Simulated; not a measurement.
Level of theory: DFT PBE, scalar-relativistic, plane waves, PAW. All cells share a 420 eV cutoff and Γ-centred k meshes spaced at most about 0.3 Å⁻¹ (about 0.25 or finer for metals, 2π included). No spin polarisation in the final relaxations.

These are static total energies at zero pressure. All come from trial cells, and lower structures may exist.

Question: Order these relaxed structures of Te3Ru by energy, lowest first, with the energy over the lowest of them.
A.

```
CELL_PARAMETERS angstrom
3.16660 0.00000 0.00000
0.00000 3.16660 0.00000
0.00000 0.00000 10.66358
ATOMIC_POSITIONS crystal
Te 0.50000 0.50000 0.83884
Te 0.00000 0.00000 0.50000
Te 0.50000 0.50000 0.16116
Ru 0.00000 0.00000 0.00000
```

B.

```
CELL_PARAMETERS angstrom
3.31375 1.91319 5.31775
-3.31375 1.91319 5.31775
0.00000 -3.82638 5.31775
ATOMIC_POSITIONS crystal
Te 0.06354 0.43646 0.75000
Te 0.75000 0.06354 0.43646
Te 0.43646 0.75000 0.06354
Te 0.93646 0.56354 0.25000
Te 0.25000 0.93646 0.56354
Te 0.56354 0.25000 0.93646
Ru 0.50000 0.50000 0.50000
Ru 0.00000 0.00000 0.00000
```

C.

```
CELL_PARAMETERS angstrom
0.00000 3.57869 3.57869
3.57869 0.00000 3.57869
3.57869 3.57869 0.00000
ATOMIC_POSITIONS crystal
Te 0.75000 0.75000 0.75000
Te 0.50000 0.50000 0.50000
Te 0.25000 0.25000 0.25000
Ru 0.00000 0.00000 0.00000
```

Answer: B (0 meV/atom), A (234 meV/atom), C (800 meV/atom). Forms: B R-3c; A P4/mmm; C BiF3 (D0_3) type, Fm-3m. Counting Te atoms around Ru (those within 1.25 times the shortest such distance or 1.15 times the sum of covalent radii; a plus sign parts nearer from farther groups): B has Ru 6; A has Ru 8; C has Ru 8+6.

No dispersion correction is applied, so the spacing and binding between layers, chains or molecules are poorly described (P4/mmm), and this can change margins and order among such cells. These runs have no spin–orbit coupling, which can matter for Te. Cells relaxed within their symmetry can be saddle points. Some structure types and database cells were kept out of the candidates from the start, so a known form may be missing.

Time and hardware: 3 of the runs behind this (PBE cell relaxation; inputs of 4 to 8 atoms) took 1.8 to 5 min of wall time each, on one thread of Arm Neoverse N1. Launch command: `dft run input.yaml --threads 1 --pin off --max-ram 2560MiB --backend cpu --events-out ev --progress --plain --runs-dir out`. The hosts were shared, and the program was a development build.
